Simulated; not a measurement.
Input file:

```yaml
crystal:
  lattice:
    - [27.8, 0.0, 0.0]
    - [0.0, 9.9, 0.0]
    - [0.0, 0.0, 7.0040632852]
  atoms:
    - { symbol: Ga, position: [0.7909207067, 0.470756445, 0.3333333333] }
    - { symbol: Ga, position: [0.6454603533, 0.470756445, 0.3333333333] }
    - { symbol: Ga, position: [0.71819053, 0.470756445, 0.8333333333] }
    - { symbol: Ga, position: [0.5, 0.470756445, 0.3333333333] }
    - { symbol: Ga, position: [0.5727301767, 0.470756445, 0.8333333333] }
    - { symbol: Ga, position: [0.3545396467, 0.470756445, 0.3333333333] }
    - { symbol: Ga, position: [0.4272698233, 0.470756445, 0.8333333333] }
    - { symbol: Ga, position: [0.2090792933, 0.470756445, 0.3333333333] }
    - { symbol: Ga, position: [0.28180947, 0.470756445, 0.8333333333] }
    - { symbol: As, position: [0.71819053, 0.529243555, 0.1666666667] }
    - { symbol: As, position: [0.7909207067, 0.529243555, 0.6666666667] }
    - { symbol: As, position: [0.5727301767, 0.529243555, 0.1666666667] }
    - { symbol: As, position: [0.6454603533, 0.529243555, 0.6666666667] }
    - { symbol: As, position: [0.4272698233, 0.529243555, 0.1666666667] }
    - { symbol: As, position: [0.5, 0.529243555, 0.6666666667] }
    - { symbol: As, position: [0.28180947, 0.529243555, 0.1666666667] }
    - { symbol: As, position: [0.3545396467, 0.529243555, 0.6666666667] }
    - { symbol: As, position: [0.2090792933, 0.529243555, 0.6666666667] }
    - { symbol: H, position: [0.838391207, 0.5089305909, 0.2245511137] }
    - { symbol: H, position: [0.161608793, 0.5089305909, 0.2245511137] }
    - { symbol: H, position: [0.8368794077, 0.4922851462, 0.7719844844] }
    - { symbol: H, position: [0.1631205923, 0.4922851462, 0.7719844844] }
basis:
  ecutwfc: 420
kpoints:
  mp_grid: { grid: [1, 1, 5] }
hamiltonian:
  xc: pbe
scf:
  occupations: { method: gaussian, width: 0.05 }
output:
  forces: true
  stress: true
  eigenvalues: true
  populations: true
  write_density: true
  write_potential: true
  elf: true
  volumetric_format: npy
relax:
  adjacent_minimum: "off"
  f_tol: 0.02
  max_steps: 45
  cell: { fix: [a, b, alpha, beta, gamma], stress_tol: 0.03 }
```

Command:
```bash
dft run input.yaml --threads 4 --pin off --max-ram 11264MiB --backend cpu --events-out ev --progress --plain --runs-dir out
```

All numbers below come from an electronic-structure code, DFT PBE, scalar-relativistic, plane waves, PAW.

Part of what the program printed, abridged (iterations and final results):

```
SCF iter   1: F=—  HF=-77813.170324 eV  |F-HF|=—  |Δ(HF+E_count)|=         —  Δρ=1.72e-3  dr2=9.51e-2  ethr=1.77e-3  ⟨swp⟩=6.0  Hψ=1705  notcnv=0  defer=18
SCF iter   2: F=—  HF=-77813.159354 eV  |F-HF|=—  |Δ(HF+E_count)|=   1.10e-2  Δρ=7.95e-4  dr2=2.28e-2  ethr=3.71e-5  ⟨swp⟩=2.0  Hψ=623  notcnv=0  defer=60
SCF iter   3: F=—  HF=-77813.166226 eV  |F-HF|=—  |Δ(HF+E_count)|=   6.87e-3  Δρ=4.18e-4  dr2=2.20e-2  ethr=8.92e-6  ⟨swp⟩=2.0  Hψ=534  notcnv=0  defer=60
SCF iter   4: F=—  HF=-77813.165592 eV  |F-HF|=—  |Δ(HF+E_count)|=   6.34e-4  Δρ=1.72e-4  dr2=2.21e-3  ethr=8.59e-6  ⟨swp⟩=2.0  Hψ=472  notcnv=0  defer=60
SCF iter   5: F=—  HF=-77813.165847 eV  |F-HF|=—  |Δ(HF+E_count)|=   2.55e-4  Δρ=8.40e-5  dr2=1.19e-4  ethr=8.65e-7  ⟨swp⟩=2.0  Hψ=468  notcnv=0  defer=60
SCF iter   6: F=—  HF=-77813.166044 eV  |F-HF|=—  |Δ(HF+E_count)|=   1.97e-4  Δρ=2.79e-5  dr2=5.44e-5  ethr=4.66e-8  ⟨swp⟩=2.0  Hψ=651  notcnv=0  defer=60
SCF iter   7: F=—  HF=-77813.166345 eV  |F-HF|=—  |Δ(HF+E_count)|=   3.01e-4  Δρ=8.77e-6  dr2=2.95e-6  ethr=2.12e-8  ⟨swp⟩=2.0  Hψ=645  notcnv=0  defer=60
SCF iter   8: F=—  HF=-77813.166348 eV  |F-HF|=—  |Δ(HF+E_count)|=   2.84e-6  Δρ=4.69e-6  dr2=5.64e-7  ethr=1.15e-9  ⟨swp⟩=2.0  Hψ=774  notcnv=0  defer=60
SCF iter   9: F=-77813.166348 eV  HF=-77813.166348 eV  |F-HF|=2.70e-7  |Δ(HF+E_count)|=   5.74e-7  Δρ=1.67e-6  dr2=5.50e-8  ethr=3.91e-11  ⟨swp⟩=19.3  Hψ=3635  notcnv=0
SCF 1 converged in 9 iterations: F = -77813.166348 eV  dr2 = 5.50e-8
relax step   1: F+E_penalty+E_count = -77813.16634845 eV  Δ(F+E_penalty+E_count) = +0.000e0 eV  max|allowed force component| = 4.098e-1 eV/Å  Δτ_max = 0.0000 Å  P = -0.076 GPa  Ω = 1927.658 Å³  fix = [a, b, alpha, beta, gamma]  reactions: a -0.139, b +0.013 GPa; alpha +0.015 GPa/rad (9 SCF iters, dr2 threshold 1.00e-7 eV, accepted)
Crystal: 22 atoms, lattice volume = 1925.934 Å³
Basis set: ecut = 420 eV, 37647 PW (Γ), exchange–correlation on 384×144×96 points (8 copies of the dense FFT grid, shifted against one another)
Initial density: handed on by an earlier stage of this run
Initial wavefunctions: those handed on with the density
SCF iter   1: F=—  HF=-77813.487890 eV  |F-HF|=—  |Δ(HF+E_count)|=         —  Δρ=4.04e-3  dr2=2.10e-1  ethr=8.00e-5  ⟨swp⟩=4.3  Hψ=1827  notcnv=0
SCF iter   2: F=—  HF=-77813.459695 eV  |F-HF|=—  |Δ(HF+E_count)|=   2.82e-2  Δρ=1.98e-3  dr2=4.93e-2  ethr=8.00e-5  ⟨swp⟩=3.7  Hψ=677  notcnv=0
SCF iter   3: F=—  HF=-77813.470927 eV  |F-HF|=—  |Δ(HF+E_count)|=   1.12e-2  Δρ=7.47e-4  dr2=8.32e-2  ethr=1.92e-5  ⟨swp⟩=4.7  Hψ=749  notcnv=0
SCF iter   4: F=—  HF=-77813.456827 eV  |F-HF|=—  |Δ(HF+E_count)|=   1.41e-2  Δρ=2.19e-4  dr2=2.76e-3  ethr=1.92e-5  ⟨swp⟩=2.0  Hψ=582  notcnv=0  defer=41
SCF iter   5: F=—  HF=-77813.456595 eV  |F-HF|=—  |Δ(HF+E_count)|=   2.32e-4  Δρ=1.03e-4  dr2=2.49e-4  ethr=1.08e-6  ⟨swp⟩=2.0  Hψ=474  notcnv=0  defer=41
SCF iter   6: F=—  HF=-77813.456873 eV  |F-HF|=—  |Δ(HF+E_count)|=   2.78e-4  Δρ=3.53e-5  dr2=3.84e-5  ethr=9.72e-8  ⟨swp⟩=2.0  Hψ=497  notcnv=0  defer=41
SCF iter   7: F=—  HF=-77813.456878 eV  |F-HF|=—  |Δ(HF+E_count)|=   4.66e-6  Δρ=1.20e-5  dr2=3.07e-6  ethr=1.50e-8  ⟨swp⟩=2.0  Hψ=513  notcnv=0  defer=41
SCF iter   8: F=-77813.456880 eV  HF=-77813.456880 eV  |F-HF|=2.68e-8  |Δ(HF+E_count)|=   1.64e-6  Δρ=3.91e-6  dr2=3.64e-7  ethr=8.59e-10  ⟨swp⟩=19.0  Hψ=4114  notcnv=0
SCF 2 converged in 8 iterations: F = -77813.456880 eV  dr2 = 3.64e-7
  Residual-converged pass: ⟨swp⟩=1.0  Hψ=474  notcnv=0  max |occ|·‖R‖ = 6.8e-9 eV (tolerance 1.0e-8 eV) dr2=3.64e-7  dr2_onsite=5.65e-8  max |Δocc| = 1.8e-131
relax step   2: F+E_penalty+E_count = -77813.45687972 eV  Δ(F+E_penalty+E_count) = -2.905e-1 eV  max|allowed force component| = 3.969e-1 eV/Å  Δτ_max = 0.1948 Å  P = -0.058 GPa  Ω = 1925.934 Å³  energy of the carried Pulay correction = +1.174e-4 eV  fix = [a, b, alpha, beta, gamma]  reactions: a -0.121, b +0.014 GPa; alpha -0.019 GPa/rad (8 SCF iters, dr2 threshold 2.20e-6 eV, accepted)
Crystal: 22 atoms, lattice volume = 1924.362 Å³
Basis set: ecut = 420 eV, 37631 PW (Γ), exchange–correlation on 384×144×96 points (8 copies of the dense FFT grid, shifted against one another)
SCF iter   1: F=—  HF=-77813.638264 eV  |F-HF|=—  |Δ(HF+E_count)|=         —  Δρ=3.07e-3  dr2=1.42e-1  ethr=5.59e-5  ⟨swp⟩=3.0  Hψ=1758  notcnv=0
SCF iter   2: F=—  HF=-77813.611844 eV  |F-HF|=—  |Δ(HF+E_count)|=   2.64e-2  Δρ=1.47e-3  dr2=2.85e-2  ethr=5.55e-5  ⟨swp⟩=2.0  Hψ=611  notcnv=0
SCF iter   3: F=—  HF=-77813.609239 eV  |F-HF|=—  |Δ(HF+E_count)|=   2.60e-3  Δρ=2.81e-4  dr2=5.13e-3  ethr=1.11e-5  ⟨swp⟩=2.0  Hψ=549  notcnv=0
SCF iter   4: F=—  HF=-77813.608109 eV  |F-HF|=—  |Δ(HF+E_count)|=   1.13e-3  Δρ=7.83e-5  dr2=1.63e-4  ethr=2.00e-6  ⟨swp⟩=3.0  Hψ=768  notcnv=0
SCF iter   5: F=—  HF=-77813.608352 eV  |F-HF|=—  |Δ(HF+E_count)|=   2.43e-4  Δρ=2.85e-5  dr2=4.89e-5  ethr=6.37e-8  ⟨swp⟩=2.0  Hψ=706  notcnv=0
SCF iter   6: F=—  HF=-77813.608355 eV  |F-HF|=—  |Δ(HF+E_count)|=   3.25e-6  Δρ=1.50e-5  dr2=3.34e-5  ethr=1.91e-8  ⟨swp⟩=2.0  Hψ=526  notcnv=0
SCF iter   7: F=—  HF=-77813.608352 eV  |F-HF|=—  |Δ(HF+E_count)|=   3.55e-6  Δρ=6.42e-6  dr2=2.44e-6  ethr=1.31e-8  ⟨swp⟩=2.0  Hψ=474  notcnv=0
SCF iter   8: F=-77813.608352 eV  HF=-77813.608352 eV  |F-HF|=4.09e-8  |Δ(HF+E_count)|=   1.37e-7  Δρ=1.90e-6  dr2=1.73e-7  ethr=8.59e-10  ⟨swp⟩=13.7  Hψ=3500  notcnv=0
SCF 3 converged in 8 iterations: F = -77813.608352 eV  dr2 = 1.73e-7
relax step   3: F+E_penalty+E_count = -77813.60835186 eV  Δ(F+E_penalty+E_count) = -1.515e-1 eV  max|allowed force component| = 3.938e-1 eV/Å  Δτ_max = 0.1942 Å  P = -0.041 GPa  Ω = 1924.362 Å³  energy of the carried Pulay correction = +2.246e-4 eV  fix = [a, b, alpha, beta, gamma]  reactions: a -0.109, b +0.018 GPa; alpha -0.018 GPa/rad (8 SCF iters, dr2 threshold 2.20e-6 eV, accepted)
Crystal: 22 atoms, lattice volume = 1922.526 Å³
Basis set: ecut = 420 eV, 37611 PW (Γ), exchange–correlation on 384×144×96 points (8 copies of the dense FFT grid, shifted against one another)
SCF iter   1: F=—  HF=-77813.776865 eV  |F-HF|=—  |Δ(HF+E_count)|=         —  Δρ=3.38e-3  dr2=1.66e-1  ethr=6.52e-5  ⟨swp⟩=3.3  Hψ=1760  notcnv=0
SCF iter   2: F=—  HF=-77813.745573 eV  |F-HF|=—  |Δ(HF+E_count)|=   3.13e-2  Δρ=1.62e-3  dr2=3.35e-2  ethr=6.50e-5  ⟨swp⟩=2.0  Hψ=624  notcnv=0
SCF iter   3: F=—  HF=-77813.742648 eV  |F-HF|=—  |Δ(HF+E_count)|=   2.92e-3  Δρ=3.21e-4  dr2=6.56e-3  ethr=1.31e-5  ⟨swp⟩=2.0  Hψ=575  notcnv=0
SCF iter   4: F=—  HF=-77813.741246 eV  |F-HF|=—  |Δ(HF+E_count)|=   1.40e-3  Δρ=9.17e-5  dr2=2.77e-4  ethr=2.56e-6  ⟨swp⟩=3.0  Hψ=711  notcnv=0
SCF iter   5: F=—  HF=-77813.741508 eV  |F-HF|=—  |Δ(HF+E_count)|=   2.61e-4  Δρ=3.50e-5  dr2=5.15e-5  ethr=1.08e-7  ⟨swp⟩=2.0  Hψ=710  notcnv=0
   ...
SCF 42 converged in 9 iterations: F = -77814.858199 eV  dr2 = 6.28e-9
relax step  42: F+E_penalty+E_count = -77814.85819934 eV  Δ(F+E_penalty+E_count) = -4.918e-3 eV  max|allowed force component| = 2.371e-2 eV/Å  Δτ_max = 0.0985 Å  P = -0.019 GPa  Ω = 1885.155 Å³  energy of the carried Pulay correction = +2.926e-3 eV  fix = [a, b, alpha, beta, gamma]  reactions: a -0.023, b -0.025 GPa; alpha +0.003 GPa/rad (9 SCF iters, dr2 threshold 3.69e-8 eV, accepted)
Crystal: 22 atoms, lattice volume = 1884.671 Å³
SCF iter   1: F=—  HF=-77814.902094 eV  |F-HF|=—  |Δ(HF+E_count)|=         —  Δρ=4.08e-3  dr2=2.28e-1  ethr=8.60e-5  ⟨swp⟩=4.3  Hψ=1668  notcnv=0
SCF iter   2: F=—  HF=-77814.867731 eV  |F-HF|=—  |Δ(HF+E_count)|=   3.44e-2  Δρ=1.79e-3  dr2=4.92e-2  ethr=8.60e-5  ⟨swp⟩=3.7  Hψ=748  notcnv=0  defer=21
SCF iter   3: F=—  HF=-77814.867353 eV  |F-HF|=—  |Δ(HF+E_count)|=   3.78e-4  Δρ=9.12e-4  dr2=2.98e-2  ethr=1.92e-5  ⟨swp⟩=3.7  Hψ=614  notcnv=0  defer=21
SCF iter   4: F=—  HF=-77814.864127 eV  |F-HF|=—  |Δ(HF+E_count)|=   3.23e-3  Δρ=2.38e-4  dr2=2.36e-3  ethr=1.16e-5  ⟨swp⟩=3.0  Hψ=598  notcnv=0  defer=21
SCF iter   5: F=—  HF=-77814.863960 eV  |F-HF|=—  |Δ(HF+E_count)|=   1.67e-4  Δρ=7.95e-5  dr2=1.53e-4  ethr=9.23e-7  ⟨swp⟩=2.0  Hψ=564  notcnv=0  defer=22
SCF iter   6: F=—  HF=-77814.863983 eV  |F-HF|=—  |Δ(HF+E_count)|=   2.29e-5  Δρ=2.78e-5  dr2=2.71e-5  ethr=5.97e-8  ⟨swp⟩=2.0  Hψ=652  notcnv=0  defer=22
SCF iter   7: F=—  HF=-77814.864251 eV  |F-HF|=—  |Δ(HF+E_count)|=   2.67e-4  Δρ=9.85e-6  dr2=1.92e-6  ethr=1.06e-8  ⟨swp⟩=2.0  Hψ=671  notcnv=0  defer=22
SCF iter   8: F=—  HF=-77814.864252 eV  |F-HF|=—  |Δ(HF+E_count)|=   9.77e-7  Δρ=3.62e-6  dr2=2.75e-7  ethr=7.51e-10  ⟨swp⟩=2.0  Hψ=769  notcnv=0  defer=22
SCF iter   9: F=-77814.864252 eV  HF=-77814.864252 eV  |F-HF|=2.03e-8  |Δ(HF+E_count)|=   7.62e-8  Δρ=1.01e-6  dr2=1.28e-8  ethr=1.37e-11  ⟨swp⟩=14.0  Hψ=3930  notcnv=0
SCF 43 converged in 9 iterations: F = -77814.864252 eV  dr2 = 1.28e-8
relax step  43: F+E_penalty+E_count = -77814.86425165 eV  Δ(F+E_penalty+E_count) = -6.052e-3 eV  max|allowed force component| = 2.840e-2 eV/Å  Δτ_max = 0.1462 Å  P = -0.023 GPa  Ω = 1884.671 Å³  energy of the carried Pulay correction = +2.959e-3 eV  fix = [a, b, alpha, beta, gamma]  reactions: a -0.027, b -0.032 GPa; alpha +0.001 GPa/rad (9 SCF iters, dr2 threshold 3.51e-8 eV, accepted)
Crystal: 22 atoms, lattice volume = 1884.043 Å³
Basis set: ecut = 420 eV, 36851 PW (Γ), exchange–correlation on 384×144×96 points (8 copies of the dense FFT grid, shifted against one another)
SCF iter   1: F=—  HF=-77814.939534 eV  |F-HF|=—  |Δ(HF+E_count)|=         —  Δρ=5.43e-3  dr2=4.08e-1  ethr=1.56e-4  ⟨swp⟩=4.3  Hψ=1766  notcnv=0
SCF iter   2: F=—  HF=-77814.877080 eV  |F-HF|=—  |Δ(HF+E_count)|=   6.25e-2  Δρ=2.36e-3  dr2=8.86e-2  ethr=1.56e-4  ⟨swp⟩=4.0  Hψ=765  notcnv=0  defer=21
SCF iter   3: F=—  HF=-77814.875683 eV  |F-HF|=—  |Δ(HF+E_count)|=   1.40e-3  Δρ=1.22e-3  dr2=5.18e-2  ethr=3.46e-5  ⟨swp⟩=4.3  Hψ=635  notcnv=0  defer=21
SCF iter   4: F=—  HF=-77814.870136 eV  |F-HF|=—  |Δ(HF+E_count)|=   5.55e-3  Δρ=3.19e-4  dr2=4.01e-3  ethr=2.02e-5  ⟨swp⟩=2.0  Hψ=568  notcnv=0  defer=51
SCF iter   5: F=—  HF=-77814.869880 eV  |F-HF|=—  |Δ(HF+E_count)|=   2.56e-4  Δρ=1.08e-4  dr2=2.77e-4  ethr=1.56e-6  ⟨swp⟩=2.0  Hψ=487  notcnv=0  defer=51
SCF iter   6: F=—  HF=-77814.869912 eV  |F-HF|=—  |Δ(HF+E_count)|=   3.22e-5  Δρ=3.69e-5  dr2=4.83e-5  ethr=1.08e-7  ⟨swp⟩=2.0  Hψ=651  notcnv=0  defer=51
SCF iter   7: F=—  HF=-77814.870152 eV  |F-HF|=—  |Δ(HF+E_count)|=   2.41e-4  Δρ=1.31e-5  dr2=3.37e-6  ethr=1.88e-8  ⟨swp⟩=2.0  Hψ=672  notcnv=0  defer=51
SCF iter   8: F=—  HF=-77814.870154 eV  |F-HF|=—  |Δ(HF+E_count)|=   1.69e-6  Δρ=4.91e-6  dr2=5.02e-7  ethr=1.32e-9  ⟨swp⟩=2.0  Hψ=762  notcnv=0  defer=51
SCF iter   9: F=-77814.870154 eV  HF=-77814.870154 eV  |F-HF|=3.45e-8  |Δ(HF+E_count)|=   1.36e-7  Δρ=1.36e-6  dr2=2.32e-8  ethr=1.97e-11  ⟨swp⟩=15.3  Hψ=4120  notcnv=0
SCF 44 converged in 9 iterations: F = -77814.870154 eV  dr2 = 2.32e-8
relax step  44: F+E_penalty+E_count = -77814.87015426 eV  Δ(F+E_penalty+E_count) = -5.903e-3 eV  max|allowed force component| = 4.672e-2 eV/Å  Δτ_max = 0.1949 Å  P = -0.032 GPa  Ω = 1884.043 Å³  energy of the carried Pulay correction = +3.003e-3 eV  fix = [a, b, alpha, beta, gamma]  reactions: a -0.033, b -0.046 GPa; alpha +0.000 GPa/rad (9 SCF iters, dr2 threshold 5.04e-8 eV, accepted)
Crystal: 22 atoms, lattice volume = 1883.465 Å³
SCF iter   1: F=—  HF=-77814.943592 eV  |F-HF|=—  |Δ(HF+E_count)|=         —  Δρ=5.44e-3  dr2=4.09e-1  ethr=1.57e-4  ⟨swp⟩=4.0  Hψ=1765  notcnv=0
SCF iter   2: F=—  HF=-77814.881005 eV  |F-HF|=—  |Δ(HF+E_count)|=   6.26e-2  Δρ=2.36e-3  dr2=8.94e-2  ethr=1.57e-4  ⟨swp⟩=3.7  Hψ=763  notcnv=0  defer=21
SCF iter   3: F=—  HF=-77814.879345 eV  |F-HF|=—  |Δ(HF+E_count)|=   1.66e-3  Δρ=1.23e-3  dr2=5.18e-2  ethr=3.49e-5  ⟨swp⟩=4.3  Hψ=634  notcnv=0  defer=21
SCF iter   4: F=—  HF=-77814.873798 eV  |F-HF|=—  |Δ(HF+E_count)|=   5.55e-3  Δρ=3.16e-4  dr2=3.88e-3  ethr=2.02e-5  ⟨swp⟩=2.0  Hψ=568  notcnv=0  defer=50
SCF iter   5: F=—  HF=-77814.873552 eV  |F-HF|=—  |Δ(HF+E_count)|=   2.47e-4  Δρ=1.07e-4  dr2=2.78e-4  ethr=1.52e-6  ⟨swp⟩=2.0  Hψ=488  notcnv=0  defer=50
SCF iter   6: F=—  HF=-77814.873600 eV  |F-HF|=—  |Δ(HF+E_count)|=   4.81e-5  Δρ=3.67e-5  dr2=4.75e-5  ethr=1.08e-7  ⟨swp⟩=2.0  Hψ=651  notcnv=0  defer=50
SCF iter   7: F=—  HF=-77814.873661 eV  |F-HF|=—  |Δ(HF+E_count)|=   6.15e-5  Δρ=1.31e-5  dr2=3.35e-6  ethr=1.86e-8  ⟨swp⟩=2.0  Hψ=651  notcnv=0  defer=50
SCF iter   8: F=—  HF=-77814.873904 eV  |F-HF|=—  |Δ(HF+E_count)|=   2.43e-4  Δρ=4.89e-6  dr2=4.97e-7  ethr=1.31e-9  ⟨swp⟩=2.0  Hψ=783  notcnv=0  defer=50
SCF iter   9: F=—  HF=-77814.873904 eV  |F-HF|=—  |Δ(HF+E_count)|=   1.36e-7  Δρ=1.36e-6  dr2=2.30e-8  ethr=1.94e-10  ⟨swp⟩=2.0  Hψ=762  notcnv=0  defer=50
SCF iter  10: F=—  HF=-77814.873904 eV  |F-HF|=—  |Δ(HF+E_count)|=   3.82e-8  Δρ=4.81e-7  dr2=2.65e-9  ethr=9.00e-12  ⟨swp⟩=2.0  Hψ=651  notcnv=0  defer=50
SCF iter  11: F=—  HF=-77814.873904 eV  |F-HF|=—  |Δ(HF+E_count)|=   6.10e-9  Δρ=1.34e-7  dr2=4.98e-10  ethr=1.03e-12  ⟨swp⟩=2.0  Hψ=729  notcnv=0  defer=50
SCF iter  12: F=-77814.873904 eV  HF=-77814.873904 eV  |F-HF|=8.73e-11  |Δ(HF+E_count)|=  2.91e-11  Δρ=3.73e-8  dr2=3.32e-11  ethr=1.00e-12  ⟨swp⟩=13.3  Hψ=3314  notcnv=0
SCF 45 converged in 12 iterations: F = -77814.873904 eV  dr2 = 3.32e-11
relax step  45: F+E_penalty+E_count = -77814.87390400 eV  Δ(F+E_penalty+E_count) = -3.750e-3 eV  max|allowed force component| = 6.588e-2 eV/Å  Δτ_max = 0.1947 Å  P = -0.042 GPa  Ω = 1883.465 Å³  energy of the carried Pulay correction = +3.043e-3 eV  fix = [a, b, alpha, beta, gamma]  reactions: a -0.039, b -0.060 GPa; alpha -0.001 GPa/rad (12 SCF iters, accepted)
Step failed. What follows is not a result of the run: it is the report of the last solve that finished, which converged after 12 SCF iterations.
Free energy (F): -77814.873904 eV
Harris-Foulkes:  -77814.873904 eV  (|F-HF|=8.73e-11)
Internal energy: -77814.873904 eV  (E = F + TS)
E sigma→0 (E₀):  -77814.873904 eV
Fermi energy:    -1.540244 eV
--- Per-component energies (eV) ---
  E_band       = -5323.008765
  E_kinetic    = 2002.029358
  E_local      = -169495.134580  (includes V_loc(G=0)·N_el)
  E_nonlocal   = -2217.389173
  E_hartree    = 83621.231028
  E_xc         = -1359.176385
  E_vxc        = -1263.775237  (∫ρ·V_xc dr)
  E_paw        = -34403.950461  (= ΣΔE_a)
  E_vpaw       = -1591.195631  (= ΣTr[D̂ρ^β])
  E_aug_tail   = -0.005526  (compensation charges beyond the density's cutoff)
  E_ewald      = 44037.521836
  E_smearing   =  0.000000  (= −TS)
--- Forces (eV/Å), atoms counted from 1 ---
  atom   1  Ga    -0.01739418    -0.02375594    -0.05410263
  atom   2  Ga     0.00742233     0.00229479    -0.01628213
  atom   3  Ga     0.00711633     0.01418775    -0.02983218
  atom   4  Ga     0.00000000    -0.00073228    -0.00122578
  atom   5  Ga     0.02152985    -0.00697443    -0.01471602
  atom   6  Ga    -0.00742233     0.00229479    -0.01628213
  atom   7  Ga    -0.02152985    -0.00697443    -0.01471602
  atom   8  Ga     0.01739418    -0.02375594    -0.05410263
  atom   9  Ga    -0.00711633     0.01418775    -0.02983218
  atom  10  As    -0.02920765    -0.02926823     0.03186725
  atom  11  As    -0.05899292    -0.01890160     0.03486982
  atom  12  As     0.01702494    -0.01620952     0.00659000
  atom  13  As    -0.01764537    -0.03351370     0.02553306
  atom  14  As    -0.01702494    -0.01620952     0.00659000
  atom  15  As     0.00000000    -0.00166087     0.00835564
  atom  16  As     0.02920765    -0.02926823     0.03186725
  atom  17  As     0.01764537    -0.03351370     0.02553306
  atom  18  As     0.05899292    -0.01890160     0.03486982
  atom  19  H      0.02309087     0.06588440     0.03609807
  atom  20  H     -0.02309087     0.06588440     0.03609807
  atom  21  H      0.03569662     0.04745281    -0.02358998
  atom  22  H     -0.03569662     0.04745281    -0.02358998
--- Stress (GPa, compression-positive) ---
       -0.050555       0.000000       0.000000
        0.000000      -0.071120       0.001000
        0.000000       0.001000      -0.038273
  P = ⅓ Tr σ = -0.0533 GPa (-0.533 kbar)
--- Band table (eV) ---
  k-point 0: bands = ["-36.8435", "-36.8435", "-36.8309", "-36.8307", "-36.8253", "-36.8252", "-36.8250", "-36.8250", "-36.8235", "-36.8180", "-36.8074", "-36.8073", "-36.8045", "-36.8045", "-36.7989", "-36.7979", "-36.7977", "-36.7950", "-36.7949", "-36.7907", "-36.7907", "-36.7887", "-36.7860", "-36.7859", "-36.7858", "-36.7806", "-36.7806", "-36.7727", "-36.7727", "-36.7684", "-36.7684", "-36.7581", "-36.7581", "-36.7551", "-36.7551", "-36.7513", "-36.7513", "-36.7459", "-36.7459", "-36.7236", "-36.7236", "-36.7105", "-36.7105", "-36.7041", "-36.7041", "-16.8494", "-16.8271", "-16.8095", "-16.8079", "-16.7882", "-16.7821", "-16.7736", "-16.7617", "-16.7590", "-16.7496", "-16.7453", "-16.7 ...
  k-point 1: bands = ["-36.8435", "-36.8435", "-36.8309", "-36.8307", "-36.8253", "-36.8252", "-36.8250", "-36.8250", "-36.8234", "-36.8180", "-36.8073", "-36.8073", "-36.8045", "-36.8045", "-36.7989", "-36.7979", "-36.7977", "-36.7950", "-36.7949", "-36.7907", "-36.7907", "-36.7887", "-36.7860", "-36.7859", "-36.7858", "-36.7806", "-36.7806", "-36.7727", "-36.7727", "-36.7684", "-36.7684", "-36.7581", "-36.7581", "-36.7552", "-36.7552", "-36.7513", "-36.7513", "-36.7459", "-36.7459", "-36.7236", "-36.7236", "-36.7105", "-36.7105", "-36.7041", "-36.7041", "-16.8455", "-16.8239", "-16.8130", "-16.8067", "-16.7908", "-16.7864", "-16.7789", "-16.7644", "-16.7624", "-16.7460", "-16.7433", "-16.7 ...
  k-point 2: bands = ["-36.8435", "-36.8435", "-36.8309", "-36.8307", "-36.8253", "-36.8252", "-36.8250", "-36.8250", "-36.8234", "-36.8180", "-36.8073", "-36.8073", "-36.8045", "-36.8045", "-36.7989", "-36.7979", "-36.7977", "-36.7950", "-36.7949", "-36.7907", "-36.7907", "-36.7887", "-36.7860", "-36.7859", "-36.7858", "-36.7806", "-36.7806", "-36.7727", "-36.7727", "-36.7684", "-36.7684", "-36.7581", "-36.7581", "-36.7552", "-36.7552", "-36.7513", "-36.7513", "-36.7459", "-36.7459", "-36.7236", "-36.7236", "-36.7105", "-36.7105", "-36.7041", "-36.7041", "-16.8358", "-16.8226", "-16.8151", "-16.8025", "-16.8023", "-16.7878", "-16.7875", "-16.7687", "-16.7683", "-16.7412", "-16.7408", "-16.7 ...
End of that report.
Error: variable-cell relaxation did not converge after 45 steps: max|allowed force component| = 6.59e-2 eV/Å (threshold 2.0e-2), largest principal stress residual = 2.71e-2 GPa on the free part of the cell (threshold 3.0e-2). Raise `relax.max_steps` over both its present limit and 45, loosen the thresholds, or start from a cell closer to the target (`relax.cell.p_target` or `relax.cell.sigma_target`). Where this run's directory can be resumed (`checkpoint.write`), a resume goes on for up to `relax.max_steps` more
```

The calculation stopped without meeting its thresholds.

The run took 16 min on 4 threads of Intel(R) Xeon(R) 6975P-C (Granite Rapids), on a shared host, peak memory 3.9 GiB.